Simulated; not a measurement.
Forms of Be3CdTe4: one energy to predict

The calculation used an electronic-structure code, DFT PBE, scalar-relativistic, plane waves, PAW. All cells share a 420 eV cutoff and Γ-centred k meshes spaced about 0.3 Å⁻¹ or finer (0.25 for metals, 2π included). No spin polarisation.

These are static total energies at zero pressure. Rows are sorted by volume; energies count from the lowest form computed. Coordination counts Te atoms around Be and Cd (those within 1.25 times the shortest such distance or 1.15 times the sum of covalent radii).

| row | form | source | atoms | coordination | V (Å³/atom) | gap on mesh (eV) | ΔE (meV/atom) |
| --- | --- | --- | --- | --- | --- | --- | --- |
| 1 | Pmn2_1 | invented | 16 | Be 4, Cd 4 | 25.6 | 1.80 | 0 |
| 2 | I-42m | invented | 8 | Be 4, Cd 4 | 25.6 | 2.06 | 8 |
| 3 | P-4m2 | invented | 8 | Be 4, Cd 4 | 25.7 | 1.80 | 10 |
| 4 | R3m | invented | 8 | Be 4, Cd 4 | 25.7 | 1.31 | 38 |
| 5 | Pm | invented | 8 | Be 4, Cd 4 | 25.8 | 1.57 | ? |
| 6 | P-43m | invented | 8 | Be 4, Cd 4 | 25.8 | 1.88 | 33 |

The cell of row 5:

```xyz
8
Lattice="6.8713 0.0000 0.0000 0.0000 4.1214 0.0000 -0.0059 0.0000 7.2754" Properties=species:S:1:pos:R:3 pbc="T T T"
Be    3.4249    2.0607    1.2259
Be    0.0161    2.0607    6.1258
Be   -0.0003    0.0000    2.3615
Cd    3.5189    0.0000    4.8068
Te    6.2961    0.0000    4.8270
Te    5.9482    2.0607    1.2141
Te    2.4418    2.0607    6.3119
Te    2.4932    0.0000    2.2284
```

Problem. How far above the lowest form does the open row lie?

Solution. 31 meV/atom, which puts it above row 3 and level, within the accuracy, with row 6. Counting Te atoms around Be and Cd, row 5 and the lowest form (row 1) both have Be 4, Cd 4.

An observed structure of this formula, if there is one, may be missing.

Spin–orbit coupling, which can matter for Te, is left out. Kohn–Sham gaps at this level usually fall short of measured ones. The missing spin–orbit coupling can work the other way here. Cells relaxed within their symmetry can be saddle points. Some structure types and database cells were kept out of the candidates from the start, so a known form may be missing.

Run times: 12 of the runs behind this (PBE cell relaxation; inputs of 8 to 16 atoms) took 38 s to 14 min of wall time each (median 2.4 min), on one thread of Intel Xeon at 2.7 GHz. Launch command: `dft run input.yaml --threads 1 --pin off --max-ram 2560MiB --backend cpu --events-out ev --progress --plain --runs-dir out`. The hosts were shared, so the times are rough. The program was a development build.
